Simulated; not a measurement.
# CuCl: the cost of one run

Method: DFT PBE, scalar-relativistic, plane waves, PAW.

## (1) Starting point

Symmetry: Cmme, No. 67, orthorhombic system. The conventional cell has a = 5.528 Å, b = 5.887 Å, c = 6.606 Å, α = 90.00°, β = 90.00°, γ = 90.00°. Cu (site symmetry 2/m) has 2 Cl at 2.15 Å as nearest neighbours. Cl (site symmetry mm2) has 2 Cu at 2.15 Å as nearest neighbours.

Structure file:

```cif
data_structure
_symmetry_space_group_name_H-M 'P 1'
_symmetry_Int_Tables_number 1
_cell_length_a 4.0378
_cell_length_b 4.0378
_cell_length_c 6.6061
_cell_angle_alpha 90.000
_cell_angle_beta 90.000
_cell_angle_gamma 93.593
_cell_volume 107.49
loop_
_atom_site_label
_atom_site_type_symbol
_atom_site_fract_x
_atom_site_fract_y
_atom_site_fract_z
_atom_site_occupancy
Cu1 Cu 0.00000 0.50000 0.50000 1
Cu2 Cu 0.50000 0.00000 0.50000 1
Cl1 Cl 0.75000 0.25000 0.74906 1
Cl2 Cl 0.25000 0.75000 0.25094 1
```

The start is the relaxed end of an invented cell (made as: random cell by space group and Wyckoff sites (P4/mmm, No. 123)), taken up again for a closer look.

## (2) Probe: one point on a coarse mesh

input.yaml reads:

```yaml
crystal:
  lattice:
    - [2.764241, -2.94326, 0.0]
    - [2.764241, 2.94326, 0.0]
    - [0.0, 0.0, 6.606068]
  atoms:
    - { symbol: Cu, position: [0.0, 0.5, 0.5] }
    - { symbol: Cu, position: [0.5, 0.0, 0.5] }
    - { symbol: Cl, position: [0.75, 0.25, 0.749065] }
    - { symbol: Cl, position: [0.25, 0.75, 0.250935] }
basis:
  ecutwfc: 420
kpoints:
  mp_grid: { grid: [4, 4, 4] }
hamiltonian:
  xc: pbe
scf:
  occupations: { method: gaussian, width: 0.1 }
  lower_state_search: "off"
output:
  forces: true
  stress: true
  eigenvalues: true
```

On the command line:

```console
dft run input.yaml --threads 1 --pin off --max-ram 3072MiB --backend cpu --events-out ev --progress --plain --runs-dir out
```

**Question.** How long does this run take on 1 thread of Arm Neoverse V1, shared host, and how much memory does it need?

About 5 s, with a peak of 0.35 GiB.
